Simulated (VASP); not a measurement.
# HgSe (P3_121) in VASP: band structure with PBE+D3(BJ)

Aim: the band structure of HgSe with PBE+D3(BJ).

Everything below comes from runs of VASP 6.6.1. Logs are shortened: lines on timing, memory, paths and dates and some standing lists are left out, and cuts for length are marked.

### 1 The structure

It takes space group P3_121 (No. 152, trigonal). Conventional cell: a = 4.048 Å, b = 4.048 Å, c = 9.931 Å, α = 90.00°, β = 90.00°, γ = 120.00°. Around Hg (site symmetry 2) lie 6 Se at 2.80 to 2.98 Å. Se (site symmetry 2) is surrounded by 6 Hg at 2.80 to 2.98 Å.

The cell was built by a generator and needn't be a form met in nature.

### 2 Band structure, PBE+D3(BJ)

INCAR

```
  PREC = Accurate
  ENCUT = 520
  EDIFF = 1E-6
  ISMEAR = 0
  SIGMA = 0.03
  LREAL = F
  LASPH = T
  NELM = 80
  ALGO = Normal
  ISIF = 2
  LWAVE = F
  LCHARG = F
  GGA = PE
  IVDW = 12
  NBANDS = 36
  ICORELEVEL = 1
  KPAR = 2
```

KPOINTS

```
regular mesh
0
Gamma
  9 9 3
```

POSCAR

```
HgSe                                    
1.0
    4.0483697024      0.0000000000      0.0000000000
   -2.0241848512      3.5059910099     -0.0000000000
   -0.0000000000     -0.0000000000      9.9308383493
  Hg              Se            
     3     3
Direct
     0.3470753332563937    0.0000000000000000    0.3333333300000021
     0.0000000000008171    0.3470753332580208    0.6666666699999979
     0.6529246667427963    0.6529246667419792    0.0000000000000000
     0.2949003437083781    1.0000000000000000    0.8333333300000021
     0.0000000000003838    0.2949003437091529    0.1666666699999979
     0.7050996562912381    0.7050996562908471    0.5000000000000000
```

KPOINTS_OPT

```
explicit points
186
Reciprocal
 0.0000000000  0.0000000000  0.0000000000 1
 0.0263157895  0.0000000000  0.0000000000 1
 0.0526315789  0.0000000000  0.0000000000 1
 0.0789473684  0.0000000000  0.0000000000 1
 0.1052631579  0.0000000000  0.0000000000 1
 0.1315789474  0.0000000000  0.0000000000 1
[... 178 lines left out ...]
 0.5000000000  0.0000000000  0.5000000000 1
 0.5000000000  0.0000000000  0.0000000000 1
```

Potentials or basis: VASP PAW PBE potentials, release 64 (Hg, Se).

The run is started by

```bash
cat potpaw_PBE.64/Hg/POTCAR potpaw_PBE.64/Se/POTCAR > POTCAR
mpirun -np 2 vasp_std > vasp.out
```

OUTCAR:

```text
PREC = Accurate
   ENCUT = 520
   EDIFF = 1E-6
   ISMEAR = 0
   LREAL = F
   LASPH = T
   NELM = 80
   ISIF = 2
   GGA = PE
   IVDW = 12
 IVDW          = 12

 ion  position               nearest neighbor table
   1  0.347  0.000  0.333-   5 2.80   6 2.80   5 2.83   6 2.83   5 2.98   6 2.98
   2  0.000  0.347  0.667-   4 2.80   6 2.80   4 2.83   6 2.83   4 2.98   6 2.98
   3  0.653  0.653  0.000-   4 2.80   5 2.80   5 2.83   4 2.83   4 2.98   5 2.98
   4  0.295  0.000  0.833-   2 2.80   3 2.80   2 2.83   3 2.83   2 2.98   3 2.98
   5  0.000  0.295  0.167-   1 2.80   3 2.80   1 2.83   3 2.83   1 2.98   3 2.98
   6  0.705  0.705  0.500-   1 2.80   2 2.80   1 2.83   2 2.83   2 2.98   1 2.98

  LATTYP: Found a hexagonal cell.
 ALAT       =     4.0483697024
 C/A-ratio  =     2.4530463074

  Lattice vectors:

 A1 = (   4.0483697024,   0.0000000000,   0.0000000000)
 A2 = (  -2.0241848512,   3.5059910099,   0.0000000000)
 A3 = (   0.0000000000,   0.0000000000,   9.9308383493)

Analysis of symmetry for initial positions (statically):
=====================================================================
 Subroutine PRICEL returns:
 Original cell was already a primitive cell.

 Routine SETGRP: Setting up the symmetry group for a
 hexagonal supercell.

 Subroutine GETGRP returns: Found  6 space group operations
 (whereof  2 operations were pure point group operations)
 out of a pool of 24 trial point group operations.

The static configuration has the point symmetry C_2 .
 The point group associated with its full space group is D_3 .

Analysis of symmetry for dynamics (positions and initial velocities):
=====================================================================
 Subroutine PRICEL returns:
 Original cell was already a primitive cell.

 Routine SETGRP: Setting up the symmetry group for a
 hexagonal supercell.

 Subroutine GETGRP returns: Found  6 space group operations
 (whereof  2 operations were pure point group operations)
 out of a pool of 24 trial point group operations.

The dynamic configuration has the point symmetry C_2 .
 The point group associated with its full space group is D_3 .

 Subroutine INISYM returns: Found  6 space group operations
 (whereof  2 operations are pure point group operations),
 and found     1 'primitive' translations

----------------------------------------------------------------------------------------

                                     Primitive cell

  volume of cell :     140.9538

  direct lattice vectors                    reciprocal lattice vectors
     4.048369702  0.000000000  0.000000000     0.247013014  0.142613030  0.000000000
    -2.024184851  3.505991010  0.000000000     0.000000000  0.285226059  0.000000000
     0.000000000  0.000000000  9.930838349     0.000000000  0.000000000  0.100696433

  length of vectors
     4.048369702  4.048369706  9.930838349     0.285226060  0.285226059  0.100696433

  position of ions in fractional coordinates (direct lattice)
     0.347075333  0.000000000  0.333333330
     0.000000000  0.347075333  0.666666670
     0.652924667  0.652924667  0.000000000
     0.294900344  0.000000000  0.833333330
     0.000000000  0.294900344  0.166666670
     0.705099656  0.705099656  0.500000000

  ion indices of the primitive-cell ions
   primitive index   ion index
                 1           1
                 2           2
                 3           3
                 4           4
                 5           5
                 6           6

----------------------------------------------------------------------------------------

 KPOINTS: regular mesh

Automatic generation of k-mesh.
 Grid dimensions read from file:
 generate k-points for:    9    9    3

 Generating k-lattice:

  Cartesian coordinates                     Fractional coordinates (reciprocal lattice)
     0.027445890  0.015845892  0.000000000     0.111111111  0.000000000  0.000000000
     0.000000000  0.031691784  0.000000000     0.000000000  0.111111111  0.000000000
     0.000000000  0.000000000  0.033565478     0.000000000  0.000000000  0.333333333

  Length of vectors
     0.031691784  0.031691784  0.033565478

  Shift w.r.t. Gamma in fractional coordinates (k-lattice)
     0.000000000  0.000000000  0.000000000

 Subroutine IBZKPT returns following result:
 ===========================================

 Found     31 irreducible k-points:

 Following reciprocal coordinates:
            Coordinates               Weight
  0.000000  0.000000  0.000000      1.000000
  0.111111 -0.000000  0.000000      6.000000
  0.222222 -0.000000  0.000000      6.000000
  0.333333 -0.000000  0.000000      6.000000
  0.444444 -0.000000  0.000000      6.000000
  0.111111  0.111111  0.000000      6.000000
[... 16 lines left out ...]
  0.222222  0.111111  0.333333     12.000000
 -0.111111  0.333333  0.333333     12.000000
 [... further k-points ...]
   k-points           NKPTS =     31   k-points in BZ     NKDIM =     31   number of bands    NBANDS=     36
   number of dos      NEDOS =    301   number of ions     NIONS =      6
   total plane-waves  NPLWV =  72000
   dimension x,y,z NGX =    30 NGY =   30 NGZ =   80
   dimension x,y,z NGXF=    60 NGYF=   60 NGZF=  160
   ions per type =               3   3
   NGX,Y,Z   is equivalent  to a cutoff of  12.32, 12.32, 13.39 a.u.
   NGXF,Y,Z  is equivalent  to a cutoff of  24.64, 24.64, 26.78 a.u.
 SYSTEM =  unknown system
   PREC   = accura    normal or accurate (medium, high low for compatibility)
   ISTART =      0    job   : 0-new  1-cont  2-samecut
   ICHARG =      2    charge: 1-file 2-atom 10-const
   ISPIN  =      1    spin polarized calculation?
   LNONCOLLINEAR =      F non collinear calculations
   LSORBIT =      F    spin-orbit coupling
   LASPH  =      T    aspherical Exc in radial PAW
   ENCUT  =  520.0 eV  38.22 Ry    6.18 a.u.   7.53  7.53 18.46*2*pi/ulx,y,z
   NELM   =     80;   NELMIN=  2; NELMDL= -5     # of ELM steps
   EDIFF  = 0.1E-05   stopping-criterion for ELM
   LREAL  =      F    real-space projection
   EDIFFG = 0.1E-04   stopping-criterion for IOM
   NSW    =      0    number of steps for IOM
   IBRION =     -1    ionic relax: 0-MD 1-quasi-New 2-CG
   NFREE  =      0    steps in history (QN), initial steepest desc. (CG)
   ISIF   =      2    stress and relaxation
   ISYM   =      2    0-nonsym 1-usesym 2-fastsym
   POTIM  = 0.5000    time-step for ionic-motion
   TEBEG  =    0.0;   TEEND  =   0.0 temperature during run
   PSTRESS=    0.0 pullay stress
   NELECT =      54.0000    total number of electrons
   NUPDOWN=      -1.0000    fix difference up-down
   EMIN   =  10.00;   EMAX   =-10.00  energy-range for DOS
   EFERMI =   0.00;   METHOD = LEGACY
   ISMEAR =     0;   SIGMA  =   0.03  broadening in eV -4-tet -1-fermi 0-gaus
   EFERMI_NEDOS =   21; number of points for ismear=-14 and -15
   IALGO  =     38    algorithm
   IMIX   =      4    mixing-type and parameters
     AMIX     =   0.40;   BMIX     =  1.00
     AMIX_MAG =   1.60;   BMIX_MAG =  1.00
  volume/ion in A,a.u.               =      23.49       158.53
  Fermi-wavevector in a.u.,A,eV,Ry     =   1.188996  2.246877 19.234718  1.413712
  Thomas-Fermi vector in A             =   2.325113
   LORBIT       =      0    0 simple, 1 ext, 2 COOP (PROOUT), +10 PAW based schemes
   GGA     = PE    functional components
   LHFCALC =     F    Hartree Fock is set to
   AEXX    =    0.0000 exact exchange contribution
   IVDW    =    12    specifies the selected vdW correction
   LEPSILON=     F    determine dielectric tensor
   LRPA    =     F    only Hartree local field effects (RPA)
 non-spin polarized calculation
 Gauss-broadening in eV      SIGMA  =   0.03
  energy-cutoff  :      520.00
  volume of cell :      140.95
 maximum number of plane-waves:      3828
 NGX is ok and might be reduce to    30
   NGX = 15   NGY = 15   NGZ = 37

 number of electron      53.9999996 magnetization

 Free energy of the ion-electron system (eV)
  ---------------------------------------------------
  ext. energy  EPLUGINS =         0.00000000
  ---------------------------------------------------
  free energy    TOTEN  =       -11.28957722 eV

  energy without entropy =      -11.28847117  energy(sigma->0) =      -11.28902420

 the core state eigenenergies are
   1-  1s -83139.4689  2s -14727.0552  2p -12694.4845  3s  -3489.8262  3p  -2902.8700
       3d  -2286.5859  4s   -762.2486  4p   -569.8896  4d   -341.9969  4f    -89.3508
       5s   -111.5914  5p    -59.9448
   2-  1s -83139.4689  2s -14727.0552  2p -12694.4845  3s  -3489.8262  3p  -2902.8700
       3d  -2286.5859  4s   -762.2486  4p   -569.8896  4d   -341.9969  4f    -89.3508
       5s   -111.5914  5p    -59.9448
   3-  1s -83139.4689  2s -14727.0552  2p -12694.4845  3s  -3489.8262  3p  -2902.8700
       3d  -2286.5859  4s   -762.2486  4p   -569.8896  4d   -341.9969  4f    -89.3508
       5s   -111.5914  5p    -59.9448
   4-  1s -12494.6579  2s  -1598.1376  2p  -1404.4915  3s   -204.7699  3p   -144.2398
       3d    -44.4197
   5-  1s -12494.6579  2s  -1598.1376  2p  -1404.4915  3s   -204.7699  3p   -144.2398
       3d    -44.4197
   6-  1s -12494.6579  2s  -1598.1376  2p  -1404.4915  3s   -204.7699  3p   -144.2398
       3d    -44.4197

 E-fermi :   3.0296     XC(G=0): -10.2328

 val. band max:        3.0050614798   @ k =   0.0000   0.3333   0.3333
 cond. band min:       3.0303465286   @ k =   0.0000   0.0000   0.0000
 fundamental gap:      0.0252850489
 Fermi energy:         3.0296310354

 k-point     1 :       0.0000    0.0000    0.0000
  band No.  band energies     occupation
      1     -10.6002      2.00000
      2      -9.8656      2.00000
      3      -9.8656      2.00000
      4      -3.9806      2.00000
      5      -3.9452      2.00000
      6      -3.9452      2.00000
[... 28 lines left out ...]
     35       8.9226      0.00000
     36       9.0401      0.00000

 k-point     2 :       0.1111   -0.0000    0.0000
  band No.  band energies     occupation
      1     -10.5133      2.00000
      2      -9.8390      2.00000
      3      -9.8295      2.00000
      4      -4.0582      2.00000
      5      -4.0008      2.00000
      6      -3.9506      2.00000
[... 28 lines left out ...]
     35       9.5611      0.00000
     36       9.7941      0.00000

 k-point     3 :       0.2222   -0.0000    0.0000
  band No.  band energies     occupation
      1     -10.2758      2.00000
      2      -9.7819      2.00000
      3      -9.7283      2.00000
      4      -4.0748      2.00000
      5      -3.9554      2.00000
      6      -3.9182      2.00000
[... 28 lines left out ...]
     35       9.8312      0.00000
     36       9.9997      0.00000

 k-point     4 :       0.3333   -0.0000    0.0000
  band No.  band energies     occupation
      1      -9.9635      2.00000
      2      -9.7281      2.00000
      3      -9.6055      2.00000
      4      -4.0696      2.00000
      5      -3.9803      2.00000
      6      -3.9451      2.00000
[... 28 lines left out ...]
     35       9.6747      0.00000
     36       9.9988      0.00000

 k-point     5 :       0.4444   -0.0000    0.0000
  band No.  band energies     occupation
      1      -9.7389      2.00000
      2      -9.6615      2.00000
      3      -9.5476      2.00000
      4      -4.0480      2.00000
      5      -4.0149      2.00000
      6      -3.9349      2.00000
[... 28 lines left out ...]
     35       9.5383      0.00000
     36       9.9189      0.00000

 k-point     6 :       0.1111    0.1111    0.0000
  band No.  band energies     occupation
      1     -10.3509      2.00000
      2      -9.7872      2.00000
      3      -9.7707      2.00000
      4      -4.0482      2.00000
      5      -3.9931      2.00000
      6      -3.8951      2.00000
[... 28 lines left out ...]
     35       9.6955      0.00000
     36       9.7761      0.00000

 k-point     7 :       0.2222    0.1111    0.0000
  band No.  band energies     occupation
      1     -10.0750      2.00000
      2      -9.7240      2.00000
      3      -9.6649      2.00000
      4      -3.9977      2.00000
      5      -3.9228      2.00000
      6      -3.8955      2.00000
[... 28 lines left out ...]
     35       9.6467      0.00000
     36       9.8195      0.00000

 k-point     8 :       0.3333    0.1111    0.0000
  band No.  band energies     occupation
      1      -9.7922      2.00000

------------------------ aborting loop because EDIFF is reached ----------------------------------------

 Edisp (eV)   -2.46523

 E8    (eV) :    -1.0758

  FORCE on cell =-STRESS in cart. coord.  units (eV):
  Direction    XX          YY          ZZ          XY          YZ          ZX
  --------------------------------------------------------------------------------------
  -------------------------------------------------------------------------------------
  Total      -0.06143    -0.06143    -0.08696     0.00000     0.00000    -0.00000
  in kB      -0.69823    -0.69823    -0.98843     0.00000     0.00000    -0.00000
  external pressure =       -0.79 kB  Pullay stress =        0.00 kB

 VOLUME and BASIS-vectors are now :
 -----------------------------------------------------------------------------
  energy-cutoff  :      520.00
  volume of cell :      140.95
      direct lattice vectors                 reciprocal lattice vectors
     4.048369702  0.000000000  0.000000000     0.247013014  0.142613030  0.000000000
    -2.024184851  3.505991010  0.000000000     0.000000000  0.285226059  0.000000000
     0.000000000  0.000000000  9.930838349     0.000000000  0.000000000  0.100696433

 POSITION                                       TOTAL-FORCE (eV/Angst)
 -----------------------------------------------------------------------------------
      1.40509      0.00000      3.31028        -0.003837     -0.000000      0.000000
     -0.70254      1.21684      6.62056         0.001918     -0.003323     -0.000000
      1.32164      2.28915      0.00000         0.001918      0.003323     -0.000000
      1.19387      0.00000      8.27570         0.003780     -0.000000      0.000000
     -0.59693      1.03392      1.65514        -0.001890      0.003273     -0.000000
      1.42725      2.47207      4.96542        -0.001890     -0.003273     -0.000000
 -----------------------------------------------------------------------------------
    total drift:                               -0.000017      0.000022      0.000000

  FREE ENERGIE OF THE ION-ELECTRON SYSTEM (eV)
  ---------------------------------------------------
  free  energy   TOTEN  =       -13.7548107283 eV

  energy  without entropy=      -13.7537046754  energy(sigma->0) =      -13.75425770
```

Run time: 6.3 min. Hardware: 2 MPI ranks of Intel Xeon Platinum 8175M at 2.50GHz (Skylake/Cascade Lake), shared host; peak memory 0.4 GiB.

What came out:

```
Free energy                : -13.7548 eV
Pressure                   : -0.1 GPa
Largest force              : 0.004 eV/Å
Band gap along the path    : none (metal or under the smearing width)
Dispersion energy per atom : -0.411 eV
```

Forces on the atoms (eV/Å):
```
Hg  -0.004  0.000  0.000
Hg   0.002 -0.003  0.000
Hg   0.002  0.003  0.000
Se   0.004  0.000  0.000
Se  -0.002  0.003  0.000
Se  -0.002 -0.003  0.000
```

Levels at the corners of the path, in eV from the Fermi level:
| point | band 25 | band 26 | band 27 | band 28 | band 29 | band 30 |
| --- | --- | --- | --- | --- | --- | --- |
| Γ | -0.38 | -0.18 | -0.18 | 0.00 | 2.57 | 2.57 |
| M | -1.22 | -1.06 | -0.71 | -0.62 | 2.03 | 2.14 |
| M | -1.22 | -1.06 | -0.71 | -0.62 | 2.03 | 2.14 |
| K | -1.14 | -1.14 | -0.77 | 1.18 | 1.38 | 1.38 |
| K | -1.14 | -1.14 | -0.77 | 1.18 | 1.38 | 1.38 |
| Γ | -0.38 | -0.18 | -0.18 | 0.00 | 2.57 | 2.57 |
| Γ | -0.38 | -0.18 | -0.18 | 0.00 | 2.57 | 2.57 |
| A | -0.59 | 0.15 | 0.15 | 1.07 | 1.07 | 2.77 |
| A | -0.59 | 0.15 | 0.15 | 1.07 | 1.07 | 2.77 |
| L | -1.89 | -0.37 | -0.36 | 0.30 | 0.32 | 2.74 |
| L | -1.89 | -0.37 | -0.36 | 0.30 | 0.32 | 2.74 |
| H | -2.42 | -1.79 | -1.79 | 2.04 | 2.04 | 2.46 |
| H | -2.42 | -1.79 | -1.79 | 2.04 | 2.04 | 2.46 |
| A | -0.59 | 0.15 | 0.15 | 1.07 | 1.07 | 2.77 |
| L | -1.89 | -0.37 | -0.36 | 0.30 | 0.32 | 2.74 |
| M | -1.22 | -1.06 | -0.71 | -0.62 | 2.03 | 2.14 |
| K | -1.14 | -1.14 | -0.77 | 1.18 | 1.38 | 1.38 |
| H | -2.42 | -1.79 | -1.79 | 2.04 | 2.04 | 2.46 |

Core levels (eV, on the scale of the bands):
| atom | levels |
| --- | --- |
| 1 Hg | 1s -83139.5, 2s -14727.1, 2p -12694.5, 3s -3489.8, 3p -2902.9, 3d -2286.6, 4s -762.2, 4p -569.9, 4d -342.0, 4f -89.4, 5s -111.6, 5p -59.9 |
| 2 Hg | 1s -83139.5, 2s -14727.1, 2p -12694.5, 3s -3489.8, 3p -2902.9, 3d -2286.6, 4s -762.2, 4p -569.9, 4d -342.0, 4f -89.4, 5s -111.6, 5p -59.9 |
| 3 Hg | 1s -83139.5, 2s -14727.1, 2p -12694.5, 3s -3489.8, 3p -2902.9, 3d -2286.6, 4s -762.2, 4p -569.9, 4d -342.0, 4f -89.4, 5s -111.6, 5p -59.9 |
| 4 Se | 1s -12494.7, 2s -1598.1, 2p -1404.5, 3s -204.8, 3p -144.2, 3d -44.4 |
| 5 Se | 1s -12494.7, 2s -1598.1, 2p -1404.5, 3s -204.8, 3p -144.2, 3d -44.4 |
| 6 Se | 1s -12494.7, 2s -1598.1, 2p -1404.5, 3s -204.8, 3p -144.2, 3d -44.4 |

Caveat: spin-orbit coupling is left out, which moves the levels of the heavy elements; pairwise dispersion overbinds metals, which lowers pressure and volume.
